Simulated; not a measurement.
Computed with an electronic-structure code, DFT PBE, scalar-relativistic, plane waves, PAW. Cutoff 420 eV, Γ-centred meshes of about 0.25 Å⁻¹ or finer for metals and 0.3 Å⁻¹ for insulators (2π included), Gaussian smearing. No spin polarisation.

Temperature and zero-point effects are left out.

Two relaxed structures of BiTe2O:

A.

```
Bi Te O
1.0
    -1.87541    3.08557    4.68859
     1.87541   -3.08557    4.68859
     1.87541    3.08557   -4.68859
Bi Te O
1 2 1
Direct
  0.48844 0.48844 0.00000
  0.11511 0.61511 0.50000
  0.87507 0.87507 0.00000
  0.25819 0.25819 0.00000
```

B.

```
Bi Te O
1.0
    -2.13453    2.19036    5.89712
     2.13453   -2.19036    5.89712
     2.13453    2.19036   -5.89712
Bi Te O
1 2 1
Cartesian
  0.0000 0.0000 5.8971
  2.1345 0.0000 3.3690
  0.0000 2.1904 2.5281
  2.1345 0.0000 0.0000
```

Task: Which form is favoured at zero pressure, and by what margin per atom?

Result: A is lower, by 17 meV/atom. A has space group Imm2 (No. 44), 27.1 Å³/atom and no gap on its mesh; B has space group Immm (No. 71), 27.6 Å³/atom and no gap. Counting Bi or Te atoms around O (for each partner element, those within 1.25 times its shortest distance or 1.15 times the sum of covalent radii, where it is the nearest in units of that sum or under 1.3), A has O 3 and B has O 2. A holds Te–Te chains (shortest 2.93 Å); in B the shortest Te–Te distance is 3.17 Å, near bonding range too. Both come from trial cells of a structure search, whose lowest cell (Pmc2_1, 29.7 Å³/atom) lies 15 meV/atom below the lower of the two.

For metals, differences of a few meV/atom aren't resolved. These runs have no spin–orbit coupling, which can matter for Bi and Te. In Imm2, Immm an odd number of electrons in the primitive cell allows no gap without spin; a larger cell or a magnetic state could open one. Cells relaxed within their symmetry can be saddle points. Some structure types and database cells were kept out of the candidates from the start, so a known form may be missing.

Time and hardware: 3 of the runs behind this (PBE cell relaxation; inputs of 4 to 8 atoms) took 53 s to 12 min of wall time each, on 1 to 4 threads of Intel Xeon Platinum 8488C (Sapphire Rapids). Launch command of the longest: `dft run input.yaml --threads 1 --pin off --max-ram 2560MiB --backend cpu --events-out ev --progress --plain --runs-dir out`. The hosts were shared with other jobs. The program was a development build.
